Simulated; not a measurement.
**NaSbSe2: how the settings move a single-point run**

How sensitive is a single-point run of NaSbSe2 to its settings? A reference run comes first, then five runs with altered input. The cell is built on a prototype (ordering on rocksalt) and needn't be the phase found in nature.

Program: an electronic-structure code. Level of theory: reference: DFT, PBE, plane waves, PAW. These are calculated values, not measurements.

3 further runs of the same task are left out: 1 for a known fault of the program, 2 that didn't finish.

## Step 1: The starting structure

The structure is tetragonal, space group P4/mmm (No. 123). The conventional cell has a = 4.150 Å, b = 4.150 Å, c = 5.658 Å, α = 90.00°, β = 90.00°, γ = 90.00°. Around Na (site symmetry 4/mmm) lie 6 Se at 2.83 to 2.93 Å. Around Se (site symmetry 4/mmm) lie 2 Na at 2.83 Å and 4 Sb at 2.93 Å. Sb (site symmetry 4/mmm) is surrounded by 6 Se at 2.83 to 2.93 Å. Se (site symmetry 4/mmm) is surrounded by 2 Sb at 2.83 Å and 4 Na at 2.93 Å.

Structure file:

```cif
data_structure
_symmetry_space_group_name_H-M 'P 1'
_symmetry_Int_Tables_number 1
_cell_length_a 4.1505
_cell_length_b 4.1505
_cell_length_c 5.6577
_cell_angle_alpha 90.000
_cell_angle_beta 90.000
_cell_angle_gamma 90.000
_cell_volume 97.46
loop_
_atom_site_label
_atom_site_type_symbol
_atom_site_fract_x
_atom_site_fract_y
_atom_site_fract_z
_atom_site_occupancy
Na1 Na 0.00000 0.00000 0.00000 1
Se1 Se 0.00000 0.00000 0.50000 1
Sb1 Sb 0.50000 0.50000 0.50000 1
Se2 Se 0.50000 0.50000 0.00000 1
```

## Step 2: The reference run

Input file input.yaml:

```yaml
crystal:
  lattice:
    - [4.150463436, 0.0, 0.0]
    - [0.0, 4.150463436, 0.0]
    - [0.0, 0.0, 5.6576614757]
  atoms:
    - { symbol: Na, position: [0.0, 0.0, 0.0] }
    - { symbol: Se, position: [0.0, 0.0, 0.5] }
    - { symbol: Sb, position: [0.5, 0.5, 0.5] }
    - { symbol: Se, position: [0.5, 0.5, 0.0] }
kpoints:
  mp_grid: { grid: [4, 4, 4] }
hamiltonian:
  xc: pbe
scf:
  occupations: { method: fermi_dirac, width: 0.02 }
  n_extra_bands: 5
output:
  forces: true
  stress: true
  eigenvalues: true
  write_density: true
  write_potential: true
  elf: true
  volumetric_format: npy
```

The run is started by

```
> dft run input.yaml --threads 4 --pin off --max-ram 3686MiB --backend cpu --events-out ev --progress --plain --runs-dir out
```

## Step 3: Changed: ecutwfc 500

Changes to input.yaml since step 2:

```diff
@@ -21,5 +21,3 @@
   eigenvalues: true
-  write_density: true
-  write_potential: true
-  elf: true
-  volumetric_format: npy
+basis:
+  ecutwfc: 500
```

## Step 4: A run with other settings

Changes to input.yaml since step 2:

```diff
@@ -17,2 +17,3 @@
   n_extra_bands: 5
+  max_iter: 85
 output:
@@ -21,5 +22,4 @@
   eigenvalues: true
-  write_density: true
-  write_potential: true
-  elf: true
-  volumetric_format: npy
+magnetization:
+  spin_polarized: true
+  initial_magnetization: 2.0
```

## Step 6: Variant: preconditioner resta

Changes to input.yaml since step 2:

```diff
@@ -17,2 +17,3 @@
   n_extra_bands: 5
+  mixing: { preconditioner: resta }
 output:
@@ -21,5 +22 @@
   eigenvalues: true
-  write_density: true
-  write_potential: true
-  elf: true
-  volumetric_format: npy
```

## Step 7: Changed: xc r2scan

Changes to input.yaml since step 2:

```diff
@@ -13,3 +13,3 @@
 hamiltonian:
-  xc: pbe
+  xc: r2scan
 scf:
@@ -21,5 +21 @@
   eigenvalues: true
-  write_density: true
-  write_potential: true
-  elf: true
-  volumetric_format: npy
```

## Step 8: Variant: ecutwfc 200

Changes to input.yaml since step 2:

```diff
@@ -21,5 +21,3 @@
   eigenvalues: true
-  write_density: true
-  write_potential: true
-  elf: true
-  volumetric_format: npy
+basis:
+  ecutwfc: 200
```

(Steps that only read results are left out.)

**Question.** What will these runs give? Wanted: for each run, ending; energy change; pressure; gap; force.

**Answer**, as computed:

| run | ending | energy change | pressure (GPa) | gap (eV) | force (eV/Å) | cycles | time |
| --- | --- | --- | --- | --- | --- | --- | --- |
| reference | converged | 0 | 1.3 | 0.00 | 0.00 | 6 | 2.6 s |
| 1: ecutwfc 500 | converged | -0.6 meV/atom | 1.3 | 0.00 | 0.00 | 6 | 2.5 s |
| 2: spin_polarized true, initial_magnetization 2.0 | converged | 0.0 meV/atom | 1.3 | 0.00 | 0.00 | 16 | 6.6 s |
| 3: preconditioner resta | converged | 0.0 meV/atom | 1.3 | 0.00 | 0.00 | 7 | 2 s |
| 4: xc r2scan | converged | not comparable | 0.0 | 0.00 | 0.00 | 7 | 5.2 s |
| 5: ecutwfc 200 | converged | +4.77 eV/atom | -0.3 | 0.02 | 0.00 | 9 | 1.1 s |

Times don't compare one to one where runs were asked for different outputs or read a saved state (see the inputs); cycles may leave out searches for a lower state.

Residual by cycle in the longest SCF loop of each run; runs are numbered as in the table. The quantity is the density residual dr2, in eV.

| cycle | reference | run 1 | run 2 | run 3 | run 4 | run 5 |
| --- | --- | --- | --- | --- | --- | --- |
| 1 | 0.0281 | 0.0279 | 2.79 | 0.0281 | 0.116 | 1.17 |
| 2 | 0.00154 | 0.00153 | 2.63 | 0.00288 | 0.00859 | 0.199 |
| 4 | 1.9e-6 | 2.2e-6 | 0.182 | 3.1e-5 | 1.5e-4 | 0.00349 |
| 5 | 1.5e-7 | 2.5e-7 | 0.0598 | 3.5e-6 | 7.0e-6 | 1.7e-4 |
| 6 | 1.5e-8 | 2.6e-8 | 0.0065 | 3.1e-7 | 6.8e-7 | 1.0e-5 |
| 8 | - | - | 1.5e-4 | - | - | 2.2e-7 |
| 9 | - | - | 6.9e-5 | - | - | 8.6e-9 |
| 11 | - | - | 1.3e-6 | - | - | - |
| 12 | - | - | 3.1e-7 | - | - | - |
| 13 | - | - | 2.0e-8 | - | - | - |
| 15 | - | - | 1.0e-9 | - | - | - |
| 16 | - | - | 4.3e-11 | - | - | - |

What this shows: Of the converged runs whose energies compare with the reference's, «ecutwfc 200» moves the energy most (+4.77 eV/atom). Run 5 ran under the cutoff that the potentials recommend, as the log warns, so basis error is mixed into its values, and swamps them where the cutoff is far short. Of the variants the dearest is «spin_polarized true, initial_magnetization 2.0» (6.6 s), the cheapest «ecutwfc 200» (1.1 s), on a shared host.

Timing: 6 of the runs behind this (inputs of 4 atoms) needed 1.1 to 6.6 s of wall time each (median 2.6 s), on 4 threads of Arm Neoverse N1. Of these: PBE single point, 2.6 s. The machines were shared with other jobs. The program was a development build.
